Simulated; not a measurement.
# Cold compression of SnSb

```
CELL_PARAMETERS angstrom
0.00000 3.06500 3.06500
3.06500 0.00000 3.06500
3.06500 3.06500 0.00000
ATOMIC_POSITIONS crystal
Sn 0.00000 0.00000 0.00000
Sb 0.50000 0.50000 0.50000
```

The base volume is that of a database entry, with shape and atoms relaxed on PAW files at held volume, so it needn't be at zero pressure; the structure needn't be the stable phase, at rest or compressed.

Its volume is scaled, and at each volume shape and atoms are relaxed on PAW files; all methods then take that cell.

Computed with an electronic-structure code; functional PBE, scalar-relativistic. Settings: a Γ-centred 10×10×10 k mesh, Fermi–Dirac smearing of 0.05 eV, no spin polarisation. Methods: LAPW: all electrons, basis error target 1 meV/atom; PAW: frozen-core files, cutoff 420 eV.

Energies are extrapolated to zero smearing and count from the unscaled cell; pressure is positive in compression; gaps take the mesh and a band path. No temperature or zero-point motion is included.

Spin–orbit coupling is left out, which matters for the heavy atoms.

| V/V0 | V (Å³/atom) | P LAPW (GPa) | ΔE LAPW (eV/atom) | P PAW − LAPW (GPa) | ΔE PAW − LAPW (meV/atom) | space group | shortest distance (Å) |
| --- | --- | --- | --- | --- | --- | --- | --- |
| 1.00 | 28.79 | ? | 0.000 | -0.01 | 0.0 | Fm-3m | ? |
| 0.85 | 24.47 | 15.53 | 0.205 | 0.00 | 0.0 | Fm-3m | 2.903 |
| 0.65 | 18.72 | 71.2 | 1.554 | 0.03 | 0.7 | Fm-3m | 2.655 |
| 0.50 | 14.40 | 206.6 | 4.964 | 0.12 | 2.1 | Fm-3m | 2.433 |

Problem. Fill in "shortest distance (Å)" for the row "1.00".

Solution. 3.065.

Problem. What belongs in the row "1.00", column "P LAPW (GPa)"?

Solution. 1.68.

Problem. From the table, what is the rise of the enthalpy H = E + pV up to the last row, and how stiff is the crystal between the last two rows?

Solution. ΔH = 4.964 eV + (206.6 GPa × 14.40 Å³ − 1.68 GPa × 28.79 Å³) × 0.006242 eV/(GPa·Å³) = 23.23 eV/atom, of which pV makes 79 %. The mean bulk modulus there is −ΔP/Δln V = 516 GPa.

Problem. How do the Löwdin populations by LAPW change from the unscaled cell to the last row?

Solution. Sn 5s 1.63 → 1.29, Sn 5p 2.37 → 2.84, Sb 5s 1.69 → 1.38, Sb 5p 3.29 → 3.51 electrons an atom. These are projections on the shells that the free atoms fill; 0.05 e a cell lies outside them at the start and 0.13 e at the end.

Cost: 8 timed runs behind this (inputs of 2 atoms) took 4.5 to 28 s of wall time each (median 13 s), on one thread of Arm Neoverse V1. Launch command: `dft run input.yaml --threads 1 --pin off --max-ram 2048MiB --backend cpu --events-out ev --progress --plain --runs-dir out`. The hosts were shared with other jobs. The program was a development build.
